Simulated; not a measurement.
## PaCl4 under changes of volume

One of the cells (26.774 Å³/atom); the others are scaled copies at fixed shape and fractional positions:

```xyz
10
Lattice="-4.2036 4.2036 3.7879 4.2036 -4.2036 3.7879 4.2036 4.2036 -3.7879" Properties=species:S:1:pos:R:3 pbc="T T T"
Pa    0.0000    0.0000    0.0000
Pa    0.0000    4.2036    1.8940
Cl    4.2036   -1.5764    3.2281
Cl    4.2036    1.5764    3.2281
Cl    1.5764    0.0000    5.1220
Cl    2.6273    4.2036    1.3341
Cl    4.2036    2.6273   -1.3341
Cl    0.0000    1.5764    2.4538
Cl    2.6273    0.0000    0.5599
Cl    5.7800    0.0000    0.5599
```

The cell was built by a generator and needn't be a form met in nature.

- Program: an electronic-structure code
- Functional: PBE
- Potentials or basis: built-in PAW
- Cutoff: 420 eV (not typed: the program's choice for these potentials)
- k mesh: 5 × 5 × 5
- Occupations: fermi-dirac, width 0.05 eV
- Spin: no spin polarisation

```tsv
volume (Å³/atom)	energy over the lowest point (meV/atom)	pressure (GPa)	largest force (eV/Å)
25.199	19.44	4.2	0.316
25.724	8.47	2.7	0.160
26.249	?	?	?
26.774	0.00	0.1	0.126
27.299	1.63	-1.0	0.250
27.824	6.66	-2.0	0.366
```

Task: What does the run at 26.249 Å³/atom give?

Result: Energy over the lowest point 2.14 meV/atom; pressure 1.3 GPa; largest force 0.028 eV/Å.

Worked out: A Birch-Murnaghan fit of order 3 (a polynomial in V^(-2/3)) to the other rows has its minimum at 26.80 Å³/atom with B0 = V·E''(V) = 58 GPa and B' = 4.3 at fixed shape and positions, which overstates the stiffness. It gives 2.14 meV/atom at 26.249 Å³/atom, against the run's 2.14, and -dE/dV = 1.3 GPa, against 1.3.

Energies are extrapolated to zero smearing.

Timing: 6 timed runs behind this (PBE single point; inputs of 10 atoms) needed 5 to 6.8 s of wall time each (median 6.1 s), on 4 threads of Arm Neoverse V1. Launch command: `dft run input.yaml --threads 4 --pin off --max-ram 10240MiB --backend cpu --events-out ev --progress --plain --runs-dir out`. The hosts were shared, and the program was a development build.
